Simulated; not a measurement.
**Ba₂TaCrO₆, a known structure type with other elements, at an estimated volume**

```xyz
10
Lattice="0.0000 3.9306 3.9306 3.9306 0.0000 3.9306 3.9306 3.9306 0.0000" Properties=species:S:1:pos:R:3 pbc="T T T"
Cr    0.0000    0.0000    0.0000
Ta    3.9306    3.9306    3.9306
Ba    1.9653    1.9653    1.9653
Ba    5.8959    5.8959    5.8959
O     1.9406    3.9306    3.9306
O     5.9206    3.9306    3.9306
O     3.9306    1.9406    3.9306
O     3.9306    5.9206    3.9306
O     3.9306    3.9306    1.9406
O     3.9306    3.9306    5.9206
```

Single point with PBE, collinear spin. Cutoff 420 eV, PAW datasets, 5×5×5 Γ-centred k mesh, fermi-dirac filling (width 0.1 eV).

Magnetic state (reached from a saved solution, and it need not be the lowest): Cr1 up.

(1) Is there a gap, and of what kind?

(2) Describe some of the short contacts.

(3) Where is the largest force?

(4) What is the character of the valence top and the conduction bottom?

(5) How large are the moments?

(6) Give the Bader charges.

(7) What does the stress say?

Origin: a known structure type with other elements, at an estimated volume, so it need not be a known compound. Caveats: atoms or cell far from equilibrium.

Results:

(1) The gap is 0.62 eV, indirect or between spins (the least direct gap found is 1.84 eV). A semilocal functional usually gives too small a gap.

(2) Cr–O at 1.94 Å: least valence density 0.66 e/Å³ and ELF 0.12 there. Ta–O at 1.99 Å: least valence density 0.84 e/Å³ and ELF 0.23 there. Ba–O at 2.78 Å: least valence density 0.19 e/Å³ and ELF 0.10 there, a closed-shell (ionic or weak) contact. Both are smooth PAW fields, read partly inside the augmentation spheres.

(3) The largest is on O7 (and as large on other atoms): 0.68 eV/Å, components (0.00, 0.68, 0.00). It makes 180° with the line to a nearest neighbour, Cr1 at 1.94 Å, pointing away from it.

(4) Within 0.7 eV of the edges, the states project mainly on Cr d (68 %) and O p (26 %) below the gap and on Cr d (51 %) and Ta d (38 %) above it.

(5) Cr1 +2.55 μB of spin moment in Bader basins; net size 2.99 μB a cell.

(6) Bader charges in e: Ba +1.52, Ta +2.79, Cr +1.81, O -1.27. In the mean Ta gives up most and O takes most.

(7) The pressure is 16.6 GPa (compression positive), so with the atoms held at these fractions the cell would first expand.

Timing: the run behind this (10 atoms in its input) took 41 s of wall time on 2 threads (processor not recorded). The program was a development build.
